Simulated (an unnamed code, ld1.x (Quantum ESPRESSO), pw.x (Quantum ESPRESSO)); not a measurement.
# Equation-of-state test of one RRKJ potential (Ti (Z = 22))

Ti (Z = 22), norm-conserving RRKJ (Kleinman–Bylander form), made with ld1.x (Quantum ESPRESSO) 7.5 (PBE, scalar-relativistic). Core [Ar], reference 3d2 4s2 4p0. Waves: 4s (bound): rc 2.75 bohr; 3d (bound): rc 1.20 bohr; 4f channel at 0.05 Ry: rc 2.95 bohr; 4p (bound, empty): rc 3.04 bohr. Local part: the p channel. Core correction: Bessel-smoothed model core inside 0.70 bohr. rho0 = 0.001.

Atomic tests: cutoffs needed: 90 Ry and 110 Ry (the cutoffs (Ry, on a coarse ladder) from which the occupation-weighted sum of valence levels, in a spherical-Bessel basis at the reference potential, stays within 10 and 1 mRy of its value at 400 Ry); ghost test: ghost state, extra bound levels that the all-electron valence spectrum of the same l lacks: s at -0.42 eV; a true bound ghost makes a file unfit for plane-wave use (spherical-Bessel basis up to 400 Ry, 20 bohr box); configuration tests: 1 of 7 tests not solved or not reliable.

Crystal test: sc Ti in pw.x 7.5, no spin, 12³ k-points, Fermi–Dirac smearing 0.01 Ry, cutoffs 135/540 Ry. The reference is all-electron LAPW (unnamed code) with the same functional, mesh and smearing; V0 and B0 come from Birch–Murnaghan fits to the pressures at five volumes. Errors are pseudo minus all-electron; Δ is the rms difference of the E(V) curves that follow from these fits, minima aligned, over ±6 % about the mean V0. Mesh and smearing are coarse, so the numbers serve the comparison and aren't converged zero-temperature values; the lattice is a test structure that the element need not adopt.

All-electron: a0 = 2.647 Å (V0 = 18.54 Å³/atom), B0 = 76.8 GPa.

**Question.** How far does the potential miss the all-electron equation of state?

**Answer.** mean pressure error (GPa): +10.15. The pressure does not cross zero within the volumes sampled, so no fit is given. The largest radius (3.04 bohr) exceeds half the bond length (2.50 bohr), so the spheres overlap, which is one possible source of error among others. This is a poor potential for the solid. Note: ghost state, extra bound levels that the all-electron valence spectrum of the same l lacks: s at -0.42 eV. A true bound ghost makes a file unfit for plane-wave use. Atomic configuration tests: 1 of 7 tests not solved or not reliable. The logarithmic derivative shows an extra or strongly shifted pseudo pole above the reference energy (s near -0.04 Ry).

| V (Å³/atom) | P all-electron (GPa) | P pseudo (GPa) |
| --- | --- | --- |
| 17.661 | 4.04 | 15.94 |
| 18.126 | 1.79 | 12.74 |
| 18.591 | -0.22 | 9.86 |
| 19.056 | -2.02 | 7.26 |
| 19.521 | -3.63 | 4.93 |

**Question.** At the middle volume, how do free energy and pressure move when the wave cutoff is lowered (ecutrho kept at four times it)?

**Answer.**

| cutoff (Ry) | shift of F (meV/atom) | shift of P (GPa) |
| --- | --- | --- |
| 61 | +2942.6 | -77.69 |
| 81 | +447.5 | -21.84 |
| 108 | +7.9 | -1.03 |

The run at the middle volume (84 k-points, 8 iterations) took about 27 s on one core of a shared host (Neoverse-V1, 32 threads, 247 GiB, load 18).
